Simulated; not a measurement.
Set up this calculation, as the native input.

```yaml
Task: single point
Functional: PBE
Potentials_or_basis: built-in PAW
Cutoff: "420 eV (not typed: the program's choice for these potentials)"
k_mesh: 9 × 9 × 7
Occupations: fermi-dirac, width 0.05 eV
Spin: collinear spin, ferromagnetic start
Starting_moments: "[4.5, 0.0, 0.0] μB"
```

CrF2:

```
Cr F
1.0
     2.68209   -1.64417    0.00000
     2.68209    1.64417    0.00000
    -0.00264    0.00000    3.78231
Cr F
1 2
Direct
  0.00000 0.00000 0.00000
  0.68790 0.68790 0.28890
  0.31210 0.31210 0.71110
```

The cell comes from a database or a generator and needn't be the stable form of this composition.

The input as run:

input.yaml

```yaml
crystal:
  lattice:
    - [2.68208963, -1.64417429, 0.0]
    - [2.68208963, 1.64417429, 0.0]
    - [-0.00264055, 0.0, 3.78230881]
  atoms:
    - { symbol: Cr, position: [0.0, 0.0, 0.0], spin: 4.5 }
    - { symbol: F, position: [0.6879, 0.6879, 0.2889] }
    - { symbol: F, position: [0.3121, 0.3121, 0.7111] }
hamiltonian:
  xc: pbe
  pseudopotentials: { kind: paw }
magnetization:
  spin_polarized: true
kpoints:
  mp_grid: { grid: [9, 9, 7] }
scf:
  occupations: { method: fermi_dirac, width: 0.05 }
output:
  forces: true
  stress: true
  eigenvalues: true
```

Potentials or basis: built-in PAW.

The run is started by

```sh
$ dft run input.yaml --threads 2 --pin off --max-ram 5120MiB --backend cpu --events-out ev --progress --plain --runs-dir out
```

It gave:

```json
{
 "Pressure": "7.6 GPa",
 "Largest force": "1.484 eV/Å",
 "Band gap on the k mesh": "none (metal or under the smearing width)",
 "Net moment": "4.00 μB per cell",
 "Absolute moment": "4.02 μB per cell",
 "Site moments": "Cr +3.11; F +0.04 μB"
}
```

Caveat: the pressure holds a Pulay correction of +0.7 GPa for the finite cutoff; a cell with one magnetic atom can't hold antiferromagnetic order, which such compounds often take; semilocal functionals often make such compounds metallic where correlation or magnetic order opens a gap, which also shifts bond lengths; forces of over 1 eV/Å show positions far from the minimum, so gaps and moduli don't describe the material at rest.

It took 4.2 s on 2 threads of Intel(R) Xeon(R) 6975P-C (Granite Rapids) (shared host), peak memory 0.51 GiB.
